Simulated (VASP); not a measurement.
Set up this calculation in VASP 6.6.1, as the native input.

```
Task                   : single point
Functional             : LDA
Potentials or basis    : VASP PAW LDA potentials, release 64 (B, P)
Cutoff                 : 520 eV
k mesh                 : 12 × 12 × 1
Occupations            : gaussian, width 0.02 eV
Spin                   : no spin polarisation
Dipole correction      : yes
Further INCAR settings : ALGO = Fast; EDIFF = 1e-06; NBANDS = 11
```

The structure of BP lies in POSCAR:

```
BP
1.0
    3.1791399240      0.0000000000      0.0000000000
   -1.5895699620      2.7532159363      0.0000000000
    0.0000000000      0.0000000000     28.0000000000
B P
1 1
Direct
    0.3333333333      0.6666666667      0.5000000000
    0.6666666667      0.3333333333      0.5000000000
```

The cell was built by a generator and needn't be a form met in nature.

These files were run (other wordings do the same):

INCAR

```
PREC = Accurate ; ENCUT = 520
EDIFF = 1E-6 ; ISMEAR = 0
SIGMA = 0.02 ; LREAL = False
LASPH = True ; NELM = 80
ALGO = Fast ; ISIF = 2
LWAVE = False ; LCHARG = False
LDIPOL = True ; IDIPOL = 3
DIPOL = 0.5 0.5 0.500 ; GGA = CA
NBANDS = 11
```

KPOINTS

```
Automatic mesh
0
Gamma
  12 12 1
```

Potentials or basis: VASP PAW LDA potentials, release 64 (B, P).

Launch:

```console
$ cat potpaw_LDA.64/B/POTCAR potpaw_LDA.64/P/POTCAR > POTCAR
$ mpirun -np 1 vasp_std > vasp.out
```

It gave:

```json
{
  "Band gap on the k mesh": "0.82 eV, direct"
}
```

Wall time 48 s on 1 thread of Intel(R) Xeon(R) Platinum 8488C (Sapphire Rapids), on a shared host, peak memory 0.27 GiB.
